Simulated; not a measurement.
FeGe2: from a trial structure to a relaxed crystal

Level of theory: DFT PBE, scalar-relativistic, plane waves, PAW. Cutoff 420 eV, Γ-centred k mesh, Gaussian smearing, collinear spin, first started from parallel moments.

This is the end of a relaxation of cell and atoms.

```
CELL_PARAMETERS angstrom
-1.64460 1.64460 4.07484
1.64460 -1.64460 4.07484
1.64460 1.64460 -4.07484
ATOMIC_POSITIONS crystal
Fe 0.00000 0.00000 0.00000
Ge 0.65891 0.65891 0.00000
Ge 0.34109 0.34109 0.00000
```

The zero of energy is the elements' standard structures at the same level; no fitted shifts are applied.

Question: What space group does it have?

Answer: I4/mmm (No. 139). Conventional cell: a = 3.289 Å, c = 8.150 Å. Fe has 10 Ge at 2.66–2.78 Å and 4 Fe at 3.29 Å; Ge is coordinated by 1 Ge at 2.59 Å, 5 Fe at 2.66–2.78 Å, 4 Ge at 2.76 Å and 4 Ge at 3.29 Å.

Question: How far does it lie from the elements in energy?

Answer: 0.15 eV/atom.

Question: Is it a metal?

Answer: Yes, bands cross the Fermi level on the 20×20×20 mesh.

Question: What net moment does it keep?

Answer: 0.64 μB per atom, with site moments up to 2.02 μB.

The final run used a 20×20×20 mesh on its 3-atom cell and 0.10 eV smearing. For metals, differences of a few meV/atom aren't resolved. The cell came from a trial start, so FeGe2 may not exist in this structure.

Cost: 3 runs of about 9.5 core-minutes in all, on Intel Xeon Platinum 8375C (Ice Lake) (shared hosts).